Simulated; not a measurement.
# LiH2ClO at a changed volume: ³⁷Cl NMR of the central transition

Cell: an entry of the Crystallography Open Database (COD), relaxed with PBE at fixed cell and then changed (volume scaled by 1.02).

```
Li H Cl O
1.0
     3.81686   -3.86578    0.00000
     3.81686    3.86578    0.00000
     0.00000    0.00000    7.67399
Li H Cl O
4 8 4 4
Direct
  0.67914 0.32086 0.25000
  0.32086 0.67914 0.75000
  0.00000 0.00000 0.50000
  0.00000 0.00000 0.00000
  0.78471 0.41776 0.57155
  0.21529 0.58224 0.07155
  0.41776 0.78471 0.42845
  0.58224 0.21529 0.92845
  0.21529 0.58224 0.42845
  0.78471 0.41776 0.92845
  0.58224 0.21529 0.57155
  0.41776 0.78471 0.07155
  0.21076 0.26846 0.25000
  0.78924 0.73154 0.75000
  0.26846 0.21076 0.75000
  0.73154 0.78924 0.25000
  0.73378 0.26622 0.50720
  0.26622 0.73378 0.00720
  0.26622 0.73378 0.49280
  0.73378 0.26622 0.99280
```

Atoms are numbered from 1 in the order listed; like atoms form one site, named after its first atom.

The numbers come from a DFT calculation (PBE, plane waves and PAW, scalar-relativistic, 420 eV cutoff, Γ-centred 4×4×3 k-points, Fermi–Dirac smearing 0.02 eV).

³⁷Cl has I = 3/2 and Q = -63.93 mb (Pyykkö 2018); at 14.1 T its Larmor frequency is ν₀ = 49.0 MHz. Only the quadrupole interaction is simulated: positions count from each site's isotropic chemical shift, and J coupling is left out, as are shift anisotropy and dipolar coupling, which fast spinning averages.

Simulated pattern of one Cl site (fast magic-angle spinning, Gaussian broadening 0.2 kHz):

```json
{"offset (kHz)": "-4.405", "height": "0"}
{"offset (kHz)": "-4.287", "height": "1"}
{"offset (kHz)": "-4.168", "height": "4"}
{"offset (kHz)": "-4.049", "height": "8"}
{"offset (kHz)": "-3.931", "height": "9"}
{"offset (kHz)": "-3.812", "height": "9"}
{"offset (kHz)": "-3.693", "height": "14"}
{"offset (kHz)": "-3.575", "height": "20"}
{"offset (kHz)": "-3.456", "height": "23"}
{"offset (kHz)": "-3.337", "height": "24"}
{"offset (kHz)": "-3.219", "height": "25"}
{"offset (kHz)": "-3.100", "height": "26"}
{"offset (kHz)": "-2.981", "height": "27"}
{"offset (kHz)": "-2.863", "height": "29"}
{"offset (kHz)": "-2.744", "height": "31"}
{"offset (kHz)": "-2.625", "height": "33"}
{"offset (kHz)": "-2.506", "height": "37"}
{"offset (kHz)": "-2.388", "height": "50"}
{"offset (kHz)": "-2.269", "height": "83"}
{"offset (kHz)": "-2.150", "height": "100"}
{"offset (kHz)": "-2.032", "height": "87"}
{"offset (kHz)": "-1.913", "height": "79"}
{"offset (kHz)": "-1.794", "height": "81"}
{"offset (kHz)": "-1.676", "height": "89"}
{"offset (kHz)": "-1.557", "height": "86"}
{"offset (kHz)": "-1.438", "height": "71"}
{"offset (kHz)": "-1.320", "height": "61"}
{"offset (kHz)": "-1.201", "height": "55"}
{"offset (kHz)": "-1.082", "height": "50"}
{"offset (kHz)": "-0.964", "height": "46"}
{"offset (kHz)": "-0.845", "height": "44"}
{"offset (kHz)": "-0.726", "height": "41"}
{"offset (kHz)": "-0.608", "height": "39"}
{"offset (kHz)": "-0.489", "height": "37"}
{"offset (kHz)": "-0.370", "height": "36"}
{"offset (kHz)": "-0.252", "height": "34"}
{"offset (kHz)": "-0.133", "height": "28"}
{"offset (kHz)": "-0.014", "height": "12"}
{"offset (kHz)": "0.105", "height": "2"}
{"offset (kHz)": "0.223", "height": "0"}
```

(1) Which |C_Q| and η does the pattern imply?

Results:

(1) The pattern spans 4.12 kHz before broadening and its centre of gravity is at -1.80 kHz, which fixes P_Q; the places of the horns and steps fix η. That gives P_Q = 1.88 MHz, |C_Q| = 1.74 MHz and η = 0.71. The sign of C_Q can't be read from the pattern.

The atoms aren't relaxed in the changed cell (largest force 0.3 eV/Å).

The run behind this (20 atoms in its input) took 11 s of wall time on one thread of Intel Xeon Platinum 8488C (Sapphire Rapids). The command was `dft run input.yaml --threads 1 --pin off --max-ram 3072MiB --backend cpu --events-out ev --progress --plain --runs-dir out`. The host was shared with other jobs. The program was a development build.
